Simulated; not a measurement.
Structure: TlI, CsCl type, at its r2SCAN minimum. It is cubic, Pm-3m (No. 221); a = 4.244 Å in the conventional setting, 38.22 Å³ an atom. Tl is surrounded by 8 I at 3.68 Å; I is surrounded by 8 Tl at 3.68 Å.

```cif
data_structure
_symmetry_space_group_name_H-M 'Pm-3m'
_symmetry_Int_Tables_number 221
_cell_length_a 4.2441
_cell_length_b 4.2441
_cell_length_c 4.2441
_cell_angle_alpha 90.000
_cell_angle_beta 90.000
_cell_angle_gamma 90.000
_cell_volume 76.45
loop_
_atom_site_label
_atom_site_type_symbol
_atom_site_symmetry_multiplicity
_atom_site_Wyckoff_symbol
_atom_site_fract_x
_atom_site_fract_y
_atom_site_fract_z
_atom_site_occupancy
Tl1 Tl 1 a 0.00000 0.00000 0.00000 1
I1 I 1 b 0.50000 0.50000 0.50000 1
```

5 runs of the program on this cell differ in the functional (and in the settings that go with it). Levels are in eV from each run's valence top; v1 is the last filled band, c1 the first empty one.

Run A, mean stress 0.0 GPa (compression positive):

| point | v5 | v3 | v1 | c1 | c2 | c3 |
| --- | --- | --- | --- | --- | --- | --- |
| Γ | -10.58 | -0.93 | -0.93 | 6.34 | 6.34 | 6.83 |
| X | -10.57 | -0.36 | -0.09 | 2.38 | 5.13 | 5.13 |
| M | -10.40 | -2.67 | -0.22 | 5.10 | 5.10 | 6.42 |

Run B, mean stress +0.4 GPa (compression positive):

| point | v5 | v3 | v1 | c1 | c2 | c3 |
| --- | --- | --- | --- | --- | --- | --- |
| Γ | -11.66 | -1.10 | -1.10 | 7.28 | 7.28 | 8.07 |
| X | -11.65 | -0.48 | -0.04 | 3.26 | 6.23 | 6.23 |
| M | -11.39 | -3.01 | -0.31 | 6.26 | 6.26 | 7.67 |

Run C, mean stress -2.6 GPa (compression positive):

| point | v5 | v3 | v1 | c1 | c2 | c3 |
| --- | --- | --- | --- | --- | --- | --- |
| Γ | -10.12 | -0.91 | -0.91 | 5.75 | 5.75 | 6.20 |
| X | -10.12 | -0.33 | -0.13 | 1.74 | 4.58 | 4.58 |
| M | -10.00 | -2.68 | -0.18 | 4.56 | 4.56 | 5.80 |

Run D, mean stress +0.5 GPa (compression positive):

| point | v5 | v3 | v1 | c1 | c2 | c3 |
| --- | --- | --- | --- | --- | --- | --- |
| Γ | -10.19 | -0.91 | -0.91 | 5.85 | 5.85 | 6.35 |
| X | -10.18 | -0.34 | -0.11 | 1.93 | 4.71 | 4.71 |
| M | -10.04 | -2.64 | -0.19 | 4.70 | 4.70 | 5.96 |

Run E, mean stress +0.1 GPa (compression positive):

| point | v5 | v3 | v1 | c1 | c2 | c3 |
| --- | --- | --- | --- | --- | --- | --- |
| Γ | -11.92 | -1.10 | -1.10 | 7.62 | 7.62 | 8.38 |
| X | -11.91 | -0.48 | -0.04 | 3.56 | 6.52 | 6.52 |
| M | -11.62 | -3.01 | -0.31 | 6.53 | 6.53 | 7.97 |

Problem. Match the runs to LDA, PBE, r2SCAN, PBE0, r2SCAN0.

Solution. A is r2SCAN, B is PBE0, C is LDA, D is PBE, E is r2SCAN0. In order of the gap: LDA 1.57, PBE 1.73, r2SCAN 2.07, PBE0 3.01, r2SCAN0 3.25 eV.

No spin polarisation and no zero-point or thermal motion.

Spin-orbit coupling is left out; in compounds of Pb, Bi, Tl or Hg it can lower a gap by up to about 1 eV, split its edges or invert the bands.

The stress of a hybrid is loosely converged in these runs.

The meshes of the hybrids are coarse, so their gaps aren't converged to the digits shown.

Wall time of the runs with 2 atoms in the input: LDA single point, 6 s; PBE band structure, 8.7 s; r2SCAN single point, 12 s; r2SCAN relaxation, 36 s; PBE relaxation, 37 s; r2SCAN0 single point, 1.8 min; PBE0 single point, 3 min. They ran on 2 threads of Intel Xeon at 2.5 GHz (Skylake/Cascade Lake). Launch command: `dft run input.yaml --threads 2 --pin off --max-ram 2211MiB --backend cpu --events-out ev --progress --plain --runs-dir out`. This isn't a like-for-like benchmark. The hosts were shared, and the program was a development build.
